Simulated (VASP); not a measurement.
Wanted: the native input for a VASP 6.6.1 run.

* Task: single point
* Functional: PBEsol
* Potentials or basis: VASP PAW PBE potentials, release 64 (Cs_sv, Br)
* Cutoff: 520 eV
* k mesh: 5 × 5 × 5
* Occupations: fermi-dirac, width 0.1 eV
* Spin: no spin polarisation
* Dipole correction: no
* Further INCAR settings: ALGO = Normal; EDIFF = 1e-07; NBANDS = 15

The structure of CsBr lies in POSCAR:

```
CsBr
1.0
    0.0000000000      3.3131840000      3.3131840000
    3.3131840000      0.0000000000      3.3131840000
    3.3131840000      3.3131840000      0.0000000000
Cs Br
1 1
Direct
    0.0000000000      0.0000000000      0.0000000000
    0.5000000000      0.5000000000      0.5000000000
```

The cell was built by a generator and needn't be a form met in nature.

These files were run (other wordings do the same):

INCAR

```
SYSTEM = CsBr
  ALGO = Normal
  EDIFF = 1E-7
  ENCUT = 520
  GGA = PS
  ISIF = 2
  ISMEAR = -1
  LASPH = .True.
  LCHARG = .True.
  LELF = .True.
  LREAL = .False.
  LVHAR = .True.
  LWAVE = .False.
  NBANDS = 15
  NELM = 100
  PREC = Accurate
  SIGMA = 0.1
```

KPOINTS

```
k-points
0
Gamma
  5 5 5
  0 0 0
```

Potentials or basis: VASP PAW PBE potentials, release 64 (Cs_sv, Br).

The run is started by

```bash
$ cat potpaw_PBE.64/Cs_sv/POTCAR potpaw_PBE.64/Br/POTCAR > POTCAR
$ mpirun -np 1 vasp_std > vasp.out
```

It gave:

| Quantity | Value |
| --- | --- |
| Pressure | 6.1 GPa |
| Band gap on the k mesh | 4.42 eV, indirect (least direct gap 4.49 eV) |

Caveat: the PAW data sets were made with another functional, which shifts forces and pressure a little; spin-orbit coupling is left out, which moves the levels of the heavy elements; an odd mesh through Γ misses points on the zone boundary, where band edges often lie.

Wall time 8.8 s on 1 thread of AMD EPYC 9R45 96-Core Processor (Zen 5) (shared host), peak memory 0.17 GiB.
